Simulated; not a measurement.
## IrCl4 under compression: one row to predict

The structure comes from a proposed guess, relaxed at this level; another structure or a mixture of phases may lie lower.

These are results of an electronic-structure code, DFT PBE, scalar-relativistic, plane waves, PAW, not measurements. Settings of the last relaxation (5-atom cell): 420 eV, 6×6×10 k points, Gaussian smearing of 0.10 eV, collinear spin.

```
CELL_PARAMETERS angstrom
4.20688 -4.73679 0.00000
4.20688 4.73679 0.00000
0.00000 0.00000 3.51496
ATOMIC_POSITIONS crystal
Ir 0.00000 0.00000 0.00000
Cl 0.27247 0.27247 0.00000
Cl 0.72753 0.72753 0.00000
Cl 0.83269 0.16731 0.50000
Cl 0.16731 0.83269 0.50000
```

The cell was set to several volumes, with shape and atoms relaxed at each where symmetry leaves them free. Pressure is positive in compression, and energies count from the lowest row. No row has a gap on its mesh.

| row | V (Å³/atom) | P (GPa) | ΔE (meV/atom) | largest moment (μB) |
| --- | --- | --- | --- | --- |
| 1 | 24.655 | 0.71 | 5.6 | 0.24 |
| 2 | 25.496 | 0.45 | 2.8 | 0.22 |
| 3 | 26.336 | ? | ? | ? |
| 4 | 27.177 | 0.11 | 0.2 | 0.23 |
| 5 | 28.017 | 0.00 | 0.0 | 0.24 |
| 6 | 28.858 | -0.09 | 0.2 | 0.24 |
| 7 | 29.698 | -0.13 | 0.6 | 0.24 |
| 8 | 30.819 | -0.14 | 1.4 | 0.23 |

Task: Find B = −V·ΔP/ΔV from rows 4 and 6 and from rows 1 and 2, and from the two its slope B′ and its value B0 at zero pressure.

Result: Rows 4 and 6 give −(27.177 + 28.858)/2 × (-0.09 − (0.11))/(28.858 − 27.177) = 3.3 GPa at a mean pressure of 0.01 GPa. Rows 1 and 2 give −(24.655 + 25.496)/2 × (0.45 − (0.71))/(25.496 − 24.655) = 7.8 GPa at a mean pressure of 0.58 GPa. So B′ = (7.8 − 3.3)/(0.58 − (0.01)) = 7.89 and B0 = 3.3 − 7.89 × (0.01) = 3.2 GPa. A third-order Birch–Murnaghan fit to all the energies gives B0 = 2.5 GPa and B′ = 12.9.

Task: Estimate the pressure and energy of row 3.

Result: From row 5, V0 = 28.017 × (1 + (0.00)/3.2) = 28.017 Å³/atom. Murnaghan's form P = (B0/B′)·[(V0/V)^B′ − 1] gives (3.2/7.89) × [(28.017/26.336)^7.89 − 1] = 0.26 GPa; the computed pressure is 0.26 GPa, so the estimate is off by 0.00 GPa. The work of compression from row 4, with the mean of the two pressures, gives ΔE = 0.2 + (0.26 + 0.11)/2 × (27.177 − 26.336)/160.2 × 1000 = 1.2 meV/atom (1 eV/Å³ = 160.2 GPa); the computed value is 1.1 meV/atom. Its largest moment is 0.24 μB.

Weakly bound directions are ill-defined at this level, which has no dispersion term. These runs have no spin–orbit coupling, which can matter for Ir. The magnetic state reached may not be the lowest. All volumes keep the k mesh of the relaxed cell. A later test with randomly moved atoms came back to the same energy, though modes that don't fit the test's cell weren't probed.

Wall time of the runs with 5 atoms in the input, where recorded: PBE fixed-volume relaxation (7 runs), 85 s to 2.1 min each; PBE cell relaxation (2 runs), 11 s to 4.3 min each. They ran on one thread of Intel Xeon 6975P-C (Granite Rapids). Launch command: `dft run input.yaml --threads 1 --pin off --max-ram 2560MiB --backend cpu --events-out ev --progress --plain --runs-dir out`. The times give a sense of scale, and aren't a controlled comparison. The hosts were shared with other jobs. The program was a development build.
